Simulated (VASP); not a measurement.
# BN: refit of a machine-learned force field

BN, F-43m (no. 216), 64 atoms in the cell. PBEsol, machine-learned force field (refit); PAW potentials N, B (PBE set).

Atoms in the training cell: 64; Temperature the field is meant for (K): 300.

## Input

INCAR.step1:
```
SYSTEM = BN
LCHARG   = .FALSE.        ! write CHGCAR
LWAVE    = .FALSE.        ! write WAVECAR
ML_EPS_LOW= 1E-13        
ML_LMLFF = .TRUE.       
ML_MODE  = refit        
ML_MRB1  = 16           
ML_RCUT2 = 3.5          
ML_W1    = 0.1          
ML_WTOTEN= 100.0         
```

INCAR.step2:
```
SYSTEM = BN
IBRION   = 11             ! ionic algorithm
ISIF     = 2              ! what is computed and relaxed
ISYM     = 0            
LCHARG   = .FALSE.        ! write CHGCAR
LWAVE    = .FALSE.        ! write WAVECAR
ML_IERR  = 1            
ML_LMLFF = .TRUE.       
ML_MODE  = run          
ML_OUTPUT_MODE= 1            
NSW      = 14             ! ionic steps
```

INCAR.step3:
```
SYSTEM = BN
IBRION   = 0              ! ionic algorithm
ISIF     = 2              ! what is computed and relaxed
ISYM     = 0            
LANGEVIN_GAMMA= 10 10        
LCHARG   = .FALSE.        ! write CHGCAR
LWAVE    = .FALSE.        ! write WAVECAR
MDALGO   = 3            
ML_IERR  = 50           
ML_LMLFF = .TRUE.       
ML_MODE  = run          
ML_OUTBLOCK= 10           
NBLOCK   = 300          
NSW      = 300            ! ionic steps
POTIM    = 1.5            ! step
RANDOM_SEED= 231265 0 0   
TEBEG    = 300          
TEEND    = 300           
```

KPOINTS:
```
k-points
0
Gamma
  1 1 1
```

POSCAR.step1:
```
BN
1.0
    7.2520040000      0.0000000000      0.0000000000
    0.0000000000      7.2520040000      0.0000000000
    0.0000000000      0.0000000000      7.2520040000
N B
32 32
Direct
    0.6250000000      0.1250000000      0.1250000000
    0.8750000000      0.3750000000      0.1250000000
    0.8750000000      0.1250000000      0.3750000000
    0.1250000000      0.1250000000      0.1250000000
    0.3750000000      0.3750000000      0.1250000000
    0.6250000000      0.6250000000      0.1250000000
    0.8750000000      0.8750000000      0.1250000000
    0.3750000000      0.1250000000      0.3750000000
    0.6250000000      0.3750000000      0.3750000000
    0.8750000000      0.6250000000      0.3750000000
    0.6250000000      0.1250000000      0.6250000000
    0.8750000000      0.3750000000      0.6250000000
    0.8750000000      0.1250000000      0.8750000000
    0.1250000000      0.6250000000      0.1250000000
    0.3750000000      0.8750000000      0.1250000000
    0.1250000000      0.3750000000      0.3750000000
    0.3750000000      0.6250000000      0.3750000000
    0.6250000000      0.8750000000      0.3750000000
    0.1250000000      0.1250000000      0.6250000000
    0.3750000000      0.3750000000      0.6250000000
    0.6250000000      0.6250000000      0.6250000000
    0.8750000000      0.8750000000      0.6250000000
    0.3750000000      0.1250000000      0.8750000000
    0.6250000000      0.3750000000      0.8750000000
    0.8750000000      0.6250000000      0.8750000000
    0.1250000000      0.8750000000      0.3750000000
    0.1250000000      0.6250000000      0.6250000000
    0.3750000000      0.8750000000      0.6250000000
    0.1250000000      0.3750000000      0.8750000000
    0.3750000000      0.6250000000      0.8750000000
    0.6250000000      0.8750000000      0.8750000000
    0.1250000000      0.8750000000      0.8750000000
    0.5000000000      0.0000000000      0.0000000000
    0.7500000000      0.2500000000      0.0000000000
    0.7500000000      0.0000000000      0.2500000000
    0.0000000000      0.0000000000      0.0000000000
    0.2500000000      0.2500000000      0.0000000000
    0.5000000000      0.5000000000      0.0000000000
    0.7500000000      0.7500000000      0.0000000000
    0.2500000000      0.0000000000      0.2500000000
    0.5000000000      0.2500000000      0.2500000000
    0.7500000000      0.5000000000      0.2500000000
    0.5000000000      0.0000000000      0.5000000000
    0.7500000000      0.2500000000      0.5000000000
    0.7500000000      0.0000000000      0.7500000000
    0.0000000000      0.5000000000      0.0000000000
    0.2500000000      0.7500000000      0.0000000000
    0.0000000000      0.2500000000      0.2500000000
    0.2500000000      0.5000000000      0.2500000000
    0.5000000000      0.7500000000      0.2500000000
    0.0000000000      0.0000000000      0.5000000000
    0.2500000000      0.2500000000      0.5000000000
    0.5000000000      0.5000000000      0.5000000000
    0.7500000000      0.7500000000      0.5000000000
    0.2500000000      0.0000000000      0.7500000000
    0.5000000000      0.2500000000      0.7500000000
    0.7500000000      0.5000000000      0.7500000000
    0.0000000000      0.7500000000      0.2500000000
    0.0000000000      0.5000000000      0.5000000000
    0.2500000000      0.7500000000      0.5000000000
    0.0000000000      0.2500000000      0.7500000000
    0.2500000000      0.5000000000      0.7500000000
    0.5000000000      0.7500000000      0.7500000000
    0.0000000000      0.7500000000      0.7500000000
```

POSCAR.step2:
```
BN
1.0
    7.231640000000      0.000000000000      0.000000000000
    0.000000000000      7.231640000000      0.000000000000
    0.000000000000      0.000000000000      7.231640000000
N B
32 32
Direct
    0.646981830000      0.104256130000      0.097642520000
    0.902001450000      0.357848500000      0.099228960000
    0.892609280000      0.108964140000      0.335703980000
    0.153888540000      0.110854540000      0.096139630000
    0.403183260000      0.369555130000      0.095507660000
    0.649230900000      0.599494180000      0.088284380000
    0.905255960000      0.852852130000      0.099756730000
    0.401918600000      0.111084000000      0.351514560000
    0.648168200000      0.357160550000      0.354869400000
    0.902678060000      0.606241270000      0.348412190000
    0.655308540000      0.099577320000      0.606496940000
    0.896819520000      0.353882060000      0.597080130000
    0.894078310000      0.105770790000      0.854280790000
    0.150236740000      0.603515670000      0.111104650000
    0.400555390000      0.861424570000      0.099658930000
    0.154020830000      0.354920760000      0.352582570000
    0.395689820000      0.608346780000      0.356808570000
    0.649302710000      0.857753360000      0.348994980000
    0.150406750000      0.103992990000      0.605741410000
    0.404902950000      0.348912240000      0.596190760000
    0.651515240000      0.608817400000      0.600306700000
    0.910311690000      0.843516370000      0.594665910000
    0.403809430000      0.106901560000      0.856849480000
    0.651104850000      0.354000850000      0.853307690000
    0.901091880000      0.606341180000      0.852164540000
    0.151554860000      0.859037360000      0.349525170000
    0.151375010000      0.600630670000      0.599002140000
    0.398635240000      0.852919750000      0.596355130000
    0.149629950000      0.354024910000      0.849399560000
    0.393971230000      0.610086320000      0.846008290000
    0.650563320000      0.854251920000      0.849255330000
    0.146518670000      0.857761080000      0.849463280000
    0.522399360000     -0.014060010000     -0.019434030000
    0.780926940000      0.228973240000     -0.027008690000
    0.767996800000     -0.028257340000      0.221634210000
    0.027956750000     -0.020233790000     -0.020215490000
    0.283154130000      0.233673430000     -0.024955270000
    0.519376050000      0.480336970000     -0.025051910000
    0.778492330000      0.730606900000     -0.024462190000
    0.276757330000     -0.014739790000      0.225258800000
    0.523960000000      0.232876600000      0.223529210000
    0.779370450000      0.479720620000      0.230590140000
    0.517341780000     -0.012127400000      0.476464630000
    0.780663730000      0.218333750000      0.475485010000
    0.771592150000     -0.019690410000      0.724964010000
    0.022608150000      0.479795710000     -0.024948000000
    0.266960460000      0.735054650000     -0.016102510000
    0.026706310000      0.238875070000      0.221055490000
    0.280420890000      0.479241620000      0.237201500000
    0.531863690000      0.726892580000      0.213719670000
    0.031513270000     -0.029252620000      0.476934280000
    0.275062270000      0.233844620000      0.483538390000
    0.522199030000      0.479083930000      0.483054250000
    0.777279560000      0.732002710000      0.469484570000
    0.273005950000     -0.017381820000      0.721680260000
    0.524045030000      0.235894200000      0.731496220000
    0.776907450000      0.481859410000      0.725360600000
    0.028859980000      0.729737160000      0.225204360000
    0.022048650000      0.473504500000      0.478733950000
    0.276610370000      0.736638290000      0.475289990000
    0.026870500000      0.231043800000      0.726670770000
    0.281529500000      0.478433910000      0.721746330000
    0.526525690000      0.735789020000      0.725121660000
    0.026023710000      0.727421380000      0.717415510000
```

POSCAR.step3:
```
BN
1.0
   14.463280762195      0.000000000000      0.000000000000
    0.000000000000     14.463280762195      0.000000000000
    0.000000000000      0.000000000000     14.463280762195
N B
256 256
Direct
    0.312500000000      0.062500000000      0.062500000000
    0.312500000000      0.062500000000      0.562500000000
    0.312500000000      0.562500000000      0.062500000000
    0.312500000000      0.562500000000      0.562500000000
    0.812500000000      0.062500000000      0.062500000000
    0.812500000000      0.062500000000      0.562500000000
    0.812500000000      0.562500000000      0.062500000000
    0.812500000000      0.562500000000      0.562500000000
    0.437500000000      0.187500000000      0.062500000000
    0.437500000000      0.187500000000      0.562500000000
    0.437500000000      0.687500000000      0.062500000000
    0.437500000000      0.687500000000      0.562500000000
    0.937500000000      0.187500000000      0.062500000000
    0.937500000000      0.187500000000      0.562500000000
    0.937500000000      0.687500000000      0.062500000000
    0.937500000000      0.687500000000      0.562500000000
    0.437500000000      0.062500000000      0.187500000000
    0.437500000000      0.062500000000      0.687500000000
    0.437500000000      0.562500000000      0.187500000000
    0.437500000000      0.562500000000      0.687500000000
    0.937500000000      0.062500000000      0.187500000000
    0.937500000000      0.062500000000      0.687500000000
    0.937500000000      0.562500000000      0.187500000000
    0.937500000000      0.562500000000      0.687500000000
    0.062500000000      0.062500000000      0.062500000000
    0.062500000000      0.062500000000      0.562500000000
    0.062500000000      0.562500000000      0.062500000000
    0.062500000000      0.562500000000      0.562500000000
    0.562500000000      0.062500000000      0.062500000000
    0.562500000000      0.062500000000      0.562500000000
    0.562500000000      0.562500000000      0.062500000000
    0.562500000000      0.562500000000      0.562500000000
    0.187500000000      0.187500000000      0.062500000000
    0.187500000000      0.187500000000      0.562500000000
    0.187500000000      0.687500000000      0.062500000000
    0.187500000000      0.687500000000      0.562500000000
    0.687500000000      0.187500000000      0.062500000000
    0.687500000000      0.187500000000      0.562500000000
    0.687500000000      0.687500000000      0.062500000000
    0.687500000000      0.687500000000      0.562500000000
    0.312500000000      0.312500000000      0.062500000000
    0.312500000000      0.312500000000      0.562500000000
    0.312500000000      0.812500000000      0.062500000000
    0.312500000000      0.812500000000      0.562500000000
    0.812500000000      0.312500000000      0.062500000000
    0.812500000000      0.312500000000      0.562500000000
    0.812500000000      0.812500000000      0.062500000000
    0.812500000000      0.812500000000      0.562500000000
    0.437500000000      0.437500000000      0.062500000000
    0.437500000000      0.437500000000      0.562500000000
    0.437500000000      0.937500000000      0.062500000000
    0.437500000000      0.937500000000      0.562500000000
    0.937500000000      0.437500000000      0.062500000000
    0.937500000000      0.437500000000      0.562500000000
    0.937500000000      0.937500000000      0.062500000000
    0.937500000000      0.937500000000      0.562500000000
    0.187500000000      0.062500000000      0.187500000000
    0.187500000000      0.062500000000      0.687500000000
    0.187500000000      0.562500000000      0.187500000000
    0.187500000000      0.562500000000      0.687500000000
    0.687500000000      0.062500000000      0.187500000000
[... 404 lines left out ...]
    0.000000000000      0.250000000000      0.750000000000
    0.000000000000      0.750000000000      0.250000000000
    0.000000000000      0.750000000000      0.750000000000
    0.500000000000      0.250000000000      0.250000000000
    0.500000000000      0.250000000000      0.750000000000
    0.500000000000      0.750000000000      0.250000000000
    0.500000000000      0.750000000000      0.750000000000
    0.125000000000      0.375000000000      0.250000000000
    0.125000000000      0.375000000000      0.750000000000
    0.125000000000      0.875000000000      0.250000000000
    0.125000000000      0.875000000000      0.750000000000
    0.625000000000      0.375000000000      0.250000000000
    0.625000000000      0.375000000000      0.750000000000
    0.625000000000      0.875000000000      0.250000000000
    0.625000000000      0.875000000000      0.750000000000
    0.000000000000      0.125000000000      0.375000000000
    0.000000000000      0.125000000000      0.875000000000
    0.000000000000      0.625000000000      0.375000000000
    0.000000000000      0.625000000000      0.875000000000
    0.500000000000      0.125000000000      0.375000000000
    0.500000000000      0.125000000000      0.875000000000
    0.500000000000      0.625000000000      0.375000000000
    0.500000000000      0.625000000000      0.875000000000
    0.125000000000      0.250000000000      0.375000000000
    0.125000000000      0.250000000000      0.875000000000
    0.125000000000      0.750000000000      0.375000000000
    0.125000000000      0.750000000000      0.875000000000
    0.625000000000      0.250000000000      0.375000000000
    0.625000000000      0.250000000000      0.875000000000
    0.625000000000      0.750000000000      0.375000000000
    0.625000000000      0.750000000000      0.875000000000
    0.250000000000      0.375000000000      0.375000000000
    0.250000000000      0.375000000000      0.875000000000
    0.250000000000      0.875000000000      0.375000000000
    0.250000000000      0.875000000000      0.875000000000
    0.750000000000      0.375000000000      0.375000000000
    0.750000000000      0.375000000000      0.875000000000
    0.750000000000      0.875000000000      0.375000000000
    0.750000000000      0.875000000000      0.875000000000
    0.000000000000      0.375000000000      0.375000000000
    0.000000000000      0.375000000000      0.875000000000
    0.000000000000      0.875000000000      0.375000000000
    0.000000000000      0.875000000000      0.875000000000
    0.500000000000      0.375000000000      0.375000000000
    0.500000000000      0.375000000000      0.875000000000
    0.500000000000      0.875000000000      0.375000000000
    0.500000000000      0.875000000000      0.875000000000
```

1 further input file isn't shown.

Commands (each step's output is kept before the next begins):
```
cat potpaw_PBE.64/N/POTCAR potpaw_PBE.64/B/POTCAR > POTCAR
cp ../ML_AB.train ML_AB
cp INCAR.step1 INCAR
cp POSCAR.step1 POSCAR
mpirun -np 8 vasp_gam > vasp.out
cp ML_FFN ML_FF
# POSCAR.test: 13 further structures after the one in POSCAR, taken evenly from XDATCAR of a force-field run
cp INCAR.step2 INCAR
cp POSCAR.step2 POSCAR
mpirun -np 8 vasp_gam < POSCAR.test > vasp.out
cp INCAR.step3 INCAR
cp POSCAR.step3 POSCAR
mpirun -np 8 vasp_gam > vasp.out
```

## Result

- Force error on fresh DFT frames (meV/Å): 13.9
- Energy error on fresh frames (meV/atom): 0.07
- Stress error on fresh frames (kbar): 1.24
- Force error on the frames not used to choose settings (meV/Å): 14.4
- Force error on the training data (meV/Å): 18.2
- Energy error on the training data (meV/atom): 0.009
- Training structures: 15
- Local reference configurations: 206
- Time for an MD step (ms): 10.2
- Atoms in that MD run: 512
- Largest spilling factor: 0.0000

The last step only times the field: an MD step of 512 atoms takes 10.2 ms.

No INCAR names the functional, since the energies and forces come from ML_AB, computed with PBEsol.

The forces of the test frames spread by 972 meV/Å, so the field's error is 1.4 % of them.

ML_LOGFILE:
```
ML_LOGFILE 0.2.5

* MEMORY INFORMATION ********************

Estimated memory consumption for ML force field generation (MB):

Persistent allocations for force field  :     17.5
|
|-- CMAT for basis  :      0.1
|-- SINV for basis  :      0.1
|-- FMAT for basis  :      0.0
|-- DESC for basis  :      0.3
|-- DESC product matrix  :      0.0

Persistent allocations for ab initio data     :      2.5
|
|-- Ab initio data  :      0.0
|-- Ab initio data (new)  :      2.5

Temporary allocations for sparsification  :      0.0
|
|-- SVD matrices  :      0.0

Other temporary allocations  :     20.8
|
|-- Descriptors  :      0.0
|-- Regression  :      0.0
|-- Prediction  :     20.8

Total memory consumption  :     40.8

********************

* MACHINE LEARNING SETTINGS ********************

General settings
------------------------------------------------------------
Machine learning operation mode in strings (supertag)  :           run (I) ML_MODE
Machine learning operation mode  :             2     ML_ISTART
Machine learning force field type  :        kernel     ML_TYPE
Controls the verbosity of the output at each MD step when machine learning is used  :             0     ML_OUTPUT_MODE
[... 203 lines left out ...]

Program part                                         system clock (sec)       cpu time (sec)
---------------------------------------------------|--------------------|-------------------
Setup (file I/O, parameters,...)                   |              0.135 |              0.135
Descriptor and design matrix                       |              0.000 |              0.000
Sparsification of configurations                   |              0.001 |              0.001
Regression                                         |              0.000 |              0.000
Prediction                                         |              3.068 |              3.048
---------------------------------------------------|--------------------|-------------------
TOTAL                                              |              3.203 |              3.184

********************
```

ML_LOGFILE.step1:
```
ML_LOGFILE 0.2.5

* MEMORY INFORMATION ********************

Estimated memory consumption for ML force field generation (MB):

Persistent allocations for force field  :     22.1
|
|-- CMAT for basis  :      0.4
|-- SINV for basis  :      0.2
|-- FMAT for basis  :      3.3
|-- DESC for basis  :      0.4
|-- DESC product matrix  :      0.1

Persistent allocations for ab initio data     :      0.1
|
|-- Ab initio data  :      0.1
|-- Ab initio data (new)  :      0.0

Temporary allocations for sparsification  :      0.9
|
|-- SVD matrices  :      0.9

Other temporary allocations  :      5.8
|
|-- Descriptors  :      2.7
|-- Regression  :      0.3
|-- Prediction  :      2.8

Total memory consumption  :     28.9

********************

* MACHINE LEARNING SETTINGS ********************

General settings
------------------------------------------------------------
Machine learning operation mode in strings (supertag)  :         refit (I) ML_MODE
Machine learning operation mode  :             4     ML_ISTART
Machine learning force field type  :        kernel     ML_TYPE
Controls the verbosity of the output at each MD step when machine learning is used  :             1     ML_OUTPUT_MODE
[... 186 lines left out ...]

Program part                                         system clock (sec)       cpu time (sec)
---------------------------------------------------|--------------------|-------------------
Setup (file I/O, parameters,...)                   |              0.078 |              0.078
Descriptor and design matrix                       |              0.024 |              0.024
Sparsification of configurations                   |              0.015 |              0.015
Regression                                         |              0.041 |              0.040
Prediction                                         |              0.126 |              0.126
---------------------------------------------------|--------------------|-------------------
TOTAL                                              |              0.283 |              0.282

********************
```

ML_LOGFILE.step2:
```
ML_LOGFILE 0.2.5

* MEMORY INFORMATION ********************

Estimated memory consumption for ML force field generation (MB):

Persistent allocations for force field  :     17.2
|
|-- CMAT for basis  :      0.1
|-- SINV for basis  :      0.1
|-- FMAT for basis  :      0.0
|-- DESC for basis  :      0.3
|-- DESC product matrix  :      0.0

Persistent allocations for ab initio data     :      0.3
|
|-- Ab initio data  :      0.0
|-- Ab initio data (new)  :      0.3

Temporary allocations for sparsification  :      0.0
|
|-- SVD matrices  :      0.0

Other temporary allocations  :      4.1
|
|-- Descriptors  :      0.0
|-- Regression  :      0.0
|-- Prediction  :      4.1

Total memory consumption  :     21.6

********************

* MACHINE LEARNING SETTINGS ********************

General settings
------------------------------------------------------------
Machine learning operation mode in strings (supertag)  :           run (I) ML_MODE
Machine learning operation mode  :             2     ML_ISTART
Machine learning force field type  :        kernel     ML_TYPE
Controls the verbosity of the output at each MD step when machine learning is used  :             1 (I) ML_OUTPUT_MODE
[... 203 lines left out ...]

Program part                                         system clock (sec)       cpu time (sec)
---------------------------------------------------|--------------------|-------------------
Setup (file I/O, parameters,...)                   |              0.095 |              0.095
Descriptor and design matrix                       |              0.000 |              0.000
Sparsification of configurations                   |              0.001 |              0.001
Regression                                         |              0.000 |              0.000
Prediction                                         |              0.017 |              0.017
---------------------------------------------------|--------------------|-------------------
TOTAL                                              |              0.113 |              0.113

********************
```

Limits: The settings are judged on half of the 14 test frames, all at one temperature; the other half is kept to check the outcome.

VASP 6.6.1 took 6.3 s on 8 cores (Intel Xeon 6975P-C (Granite Rapids)), a shared host.
